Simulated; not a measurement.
# FeBiO3: the cost of one run

Program: an electronic-structure code, driven from Python. Level of theory: DFT PBE, plane waves, PAW. These are calculated values, not measurements.

**1. The structure**

The structure is trigonal, space group R3c (No. 161). Conventional cell: a = 5.588 Å, b = 5.588 Å, c = 13.867 Å, α = 90.00°, β = 90.00°, γ = 120.00°. Around Fe (site symmetry 3) lie 6 O at 1.94 to 2.12 Å. Bi (site symmetry 3) is surrounded by 6 O at 2.31 to 2.52 Å. O (site symmetry 1) is surrounded by 2 Fe at 1.94 to 2.12 Å and 2 Bi at 2.31 to 2.52 Å.

Input file febio3.xyz:

```xyz
10
Lattice="2.7938 1.61300118 4.62233333 -2.7938 1.61300118 4.62233333 0.0 -3.22600236 4.62233333" Properties=species:S:1:pos:R:3:initial_magmoms:R:1 pbc="T T T"
Fe    0.00000000    0.00000000    3.06738040  2.40
Fe    0.00000000    0.00000000   10.00088040  2.40
Bi    0.00000000    0.00000000    0.00000000  0.00
Bi    0.00000000    0.00000000    6.93350000  0.00
O    -0.35201880   -1.55493314    8.61094477  0.00
O     1.52262100    0.47260935    8.61094477  0.00
O    -1.17060220    1.08232379    8.61094477  0.00
O     1.17060220   -2.14367857    6.29977810  0.00
O    -2.44178120    0.05806804    6.29977810  0.00
O     1.27117900    2.08561053    6.29977810  0.00
```

**2. Script**

File run_pdos.py:

```python
"""Which atoms and shells make the states of FeBiO3."""

from dataclasses import dataclass
import warnings

import dft as az
import numpy as np


@dataclass
class Options:
    k_spacing: float = 0.32
    extra_bands: int = 16
    smearing: str = "gaussian"
    smearing_width: float = 0.02


cfg = Options()


def main() -> None:
    warnings.simplefilter("ignore", az.DeckWarning)

    crystal = az.Crystal.from_extxyz("febio3.xyz")

    model = (
        crystal.calculation()
        .functional(az.Functional.PBE)
        .spin("collinear")
        .kpoints(spacing=cfg.k_spacing)
        .mixing("anderson", preconditioner="local_kerker")
        .eigensolver("auto", mixed_precision=False)
        .scf(extra_bands=cfg.extra_bands, algorithm="direct_min")
        .occupations(cfg.smearing, width=cfg.smearing_width)
        .density_of_states(projected=True, energy_step=0.1)
    )
    history = []
    result = model.session().plan().execute(on_event=lambda event: history.append(event["data"]["dr2_ev"]) if event["event"] == "scf_iter" else None)
    data = result.report
    print("density residual by iteration (eV):", " ".join(f"{value:.1e}" for value in history[:40]))

    dos = result.density_of_states()
    energy = np.asarray(dos.energies_ev) - dos.fermi_ev
    curves = {}
    for site in result.projected_density_of_states().sites:
        for shell in site.shells:
            weight = sum(np.sum(curve.g_bin_mean_per_ev, axis=0) for curve in shell.curves)
            name = f"{site.species} {shell.label}"
            curves[name] = curves.get(name, 0) + weight

    print("E-EF   " + " ".join(f"{name:>8s}" for name in curves))
    for e in np.arange(-10, 6 + 0.1, 0.5):
        print(f"{e:5.1f}  " + " ".join(f"{np.interp(e, energy, g):8.3f}" for g in curves.values()))


if __name__ == "__main__":
    main()
```

**3. Running it**

Command:

```console
python run_pdos.py
```

What time and memory should one allow on 1 thread of Intel Xeon at 2.50GHz (Skylake/Cascade Lake), shared host?

About 4.8 min, with a peak of 1 GiB.
